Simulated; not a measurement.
Level of theory: DFT PBE, scalar-relativistic, plane waves, PAW. All cells share a 420 eV cutoff and Γ-centred k meshes spaced at most about 0.3 Å⁻¹ (about 0.25 or finer for metals, 2π included). No spin polarisation.

These are static total energies at zero pressure.

Compare these two cells of Be4ZnSe, each relaxed at this level.

A.

```xyz
6
Lattice="3.7636 0.0000 0.0000 -1.8818 3.2594 0.0000 0.0000 0.0000 6.7546" Properties=species:S:1:pos:R:3 pbc="T T T"
Be    0.0000    2.1729    3.3773
Be    0.0000    2.1729    0.0000
Be    0.0000    0.0000    2.3843
Be    0.0000    0.0000    4.3704
Zn    1.8818    1.0865    3.3773
Se    0.0000    0.0000    0.0000
```

B.

```xyz
6
Lattice="3.3674 0.0000 0.0000 0.0000 3.5642 0.0000 0.0000 0.0000 6.3581" Properties=species:S:1:pos:R:3 pbc="T T T"
Be    0.0000    1.7821    1.7267
Be    1.6837    1.7821    3.0985
Be    1.6837    0.0000    1.5496
Be    0.0000    1.7821    4.7634
Zn    0.0000    0.0000    3.2673
Se    0.0000    0.0000    6.2581
```

Problem. Which would you expect to be lower, and how large is the difference?

Solution. A is lower, by 25 meV/atom. A has space group P-6m2 (No. 187), 13.8 Å³/atom and no gap on its mesh; B has space group Pmm2 (No. 25), 12.7 Å³/atom and no gap. Counting Be or Zn atoms around Se (for each partner element, those within 1.25 times its shortest distance or 1.15 times the sum of covalent radii, where it is the nearest in units of that sum or under 1.3), A has Se 5 and B has Se 8. The lower one is the more open, so pressure narrows the difference. Even the lower one lies +0.19 eV/atom against the reference forms of the elements (uncorrected), so neither is stable at this level. In A, Be on a site of symmetry -6m2 has 3 Zn at 2.17 Å and 6 Be at 2.39 Å; around Zn lie 3 Be at 2.17 Å and 6 Be at 2.39 Å; Se is surrounded by 3 Be at 2.17 Å and 2 Be at 2.38 Å; 2 more sites not described. In B, around Be on its first site lie 2 Be at 2.17 Å, 2 Zn at 2.36 Å, 4 Be at 2.46 Å and 2 Se at 2.55 Å; around Zn lie 10 Be at 2.33–2.46 Å; Se has 4 Be at 2.33–2.36 Å, 2 Be at 2.55 Å, 1 Zn at 2.99 Å, 1 Zn at 3.37 Å and 2 Se at 3.37 Å; 3 more sites not described. Both come from invented guesses. The lowest form computed isn't among them: it has space group Cm (No. 8), 13.2 Å³/atom and lies 142 meV/atom below the best shown.

The k mesh leaves some 4 meV/atom of noise in the energy of each metallic cell. Cells relaxed within their symmetry can be saddle points. Some structure types and database cells were kept out of the candidates from the start, so a known form may be missing.
